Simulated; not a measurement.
**Molecular dynamics of ThPb₃ in the AuCu3-type structure**

The computed numbers are results of PBE, scalar-relativistic (no spin polarisation) in a plane-wave PAW code at 420 eV, Γ-centred 2×2×3 mesh, 0.05 eV Gaussian smearing; PAW files: the program's generated set soft_2.

The start was a prototype's sites filled with these elements; the Crystallography Open Database holds the compound in this structure.

A 2×2×1 supercell of the relaxed crystal (16 atoms) starts from its ideal positions with Maxwell–Boltzmann velocities for 900 K; NVT with a Langevin thermostat, time step 2.0 fs.

```yaml
crystal:
  lattice:
    - [9.8393165372, 0.0, 0.0]
    - [0.0, 9.8393165372, 0.0]
    - [0.0, 0.0, 4.9196582686]
  atoms:
    - { symbol: Th, position: [0.0, 0.0, 0.0] }
    - { symbol: Pb, position: [0.0, 0.25, 0.5] }
    - { symbol: Pb, position: [0.25, 0.25, 0.0] }
    - { symbol: Pb, position: [0.25, 0.0, 0.5] }
    - { symbol: Th, position: [0.0, 0.5, 0.0] }
    - { symbol: Pb, position: [0.0, 0.75, 0.5] }
    - { symbol: Pb, position: [0.25, 0.75, 0.0] }
    - { symbol: Pb, position: [0.25, 0.5, 0.5] }
    - { symbol: Th, position: [0.5, 0.0, 0.0] }
    - { symbol: Pb, position: [0.5, 0.25, 0.5] }
    - { symbol: Pb, position: [0.75, 0.25, 0.0] }
    - { symbol: Pb, position: [0.75, 0.0, 0.5] }
    - { symbol: Th, position: [0.5, 0.5, 0.0] }
    - { symbol: Pb, position: [0.5, 0.75, 0.5] }
    - { symbol: Pb, position: [0.75, 0.75, 0.0] }
    - { symbol: Pb, position: [0.75, 0.5, 0.5] }
basis:
  ecutwfc: 420
  ecutrho_ratio: 4
kpoints:
  mp_grid: { grid: [2, 2, 3] }
hamiltonian:
  xc: pbe
scf:
  occupations: { method: gaussian, width: 0.05 }
output:
  forces: true
  stress: true
  eigenvalues: true
md:
  timestep: 2.0
  n_steps: 30
  ensemble: nvt_langevin
  temperature: 900
  initial_velocities: maxwell_boltzmann
  seed: 728582
```

Launched as:
```sh
dft run input.yaml --threads 8 --pin off --max-ram 12288MiB --backend cpu --events-out ev --progress --plain --runs-dir out
```

Task: How do temperature, potential energy and pressure develop over the first steps?

Result: Kinetic energy flows into the lattice: the temperature goes from 844 K to 558 K after 60 fs and is still falling, with the potential energy 50 meV/atom over the start. Starting from the bottom of their wells, the modes swing together and trade kinetic for potential energy, and the thermostat adds or takes energy besides: kinetic plus potential energy has changed by 13 meV/atom at the last step. On so few atoms its random kicks make the temperature jump from step to step. The run is far too short for thermal averages. The temperature counts 3N degrees of freedom, and the pressure holds the kinetic part.

```tsv
t (fs)	T (K)	E_pot − E_pot(0) (meV/atom)	P (GPa)	rms shift (Å)
0.0	844	0.0	0.48	0.000
2.0	936	0.1	0.52	0.006
4.0	908	0.3	0.52	0.013
6.0	937	0.7	0.54	0.019
8.0	926	1.3	0.55	0.026
10.0	837	2.0	0.52	0.032
12.0	897	2.9	0.57	0.038
14.0	905	3.9	0.60	0.045
16.0	903	5.0	0.62	0.051
18.0	924	6.2	0.66	0.057
20.0	944	7.6	0.70	0.063
22.0	942	9.0	0.73	0.069
24.0	975	10.6	0.78	0.075
26.0	1005	12.4	0.83	0.082
28.0	997	14.3	0.86	0.088
30.0	986	16.5	0.90	0.094
32.0	955	18.7	0.93	0.100
34.0	918	20.9	0.96	0.106
36.0	872	23.2	0.98	0.112
38.0	803	25.5	1.00	0.118
40.0	698	27.7	0.99	0.123
42.0	676	29.7	1.02	0.127
44.0	680	31.7	1.06	0.132
46.0	657	33.8	1.09	0.136
48.0	667	35.9	1.13	0.140
50.0	705	38.0	1.19	0.145
52.0	734	40.3	1.25	0.149
54.0	687	42.8	1.28	0.153
56.0	664	45.4	1.31	0.158
58.0	617	47.9	1.34	0.162
60.0	558	50.3	1.36	0.167
```

Positions (Å) and forces (eV/Å) at t = 52.0 fs:

```xyz
16
Lattice="9.839 0.000 0.000 0.000 9.839 0.000 0.000 0.000 4.920" Properties=species:S:1:pos:R:3:forces:R:3 pbc="T T T"
Th   -0.146   -0.053   -0.090    0.764   -0.093    0.662
Pb   -0.042    2.497    2.582    0.114   -0.357   -0.368
Pb    2.361    2.383    0.045    0.168   -0.006   -0.175
Pb    2.548    0.078    2.331   -0.553   -0.286    0.433
Th    0.088    4.858    0.071   -0.184    0.015   -0.164
Pb    0.124    7.113    2.440   -0.530    1.264    0.169
Pb    2.449    7.500   -0.001    0.123   -0.105   -0.118
Pb    2.445    4.994    2.431    0.446   -0.432    0.379
Th    4.914    0.023   -0.046    0.090    0.152    0.316
Pb    4.925    2.481    2.489   -0.048   -0.026    0.074
Pb    7.371    2.465    0.067   -0.082    0.096    0.115
Pb    7.372   -0.017    2.706   -0.088   -0.034   -1.236
Th    4.769    4.834    0.084    0.463    0.361   -0.243
Pb    5.008    7.433    2.493   -0.290   -0.367   -0.078
Pb    7.343    7.338    0.038    0.076   -0.233    0.105
Pb    7.456    4.887    2.501   -0.472    0.048    0.130
```

No spin–orbit coupling, a notable omission for heavy elements. The k-mesh is coarse, so small energy differences aren't converged.

The run behind this (16 atoms in its input) took 4.7 min on 8 threads (processor not recorded). The program was a development build.
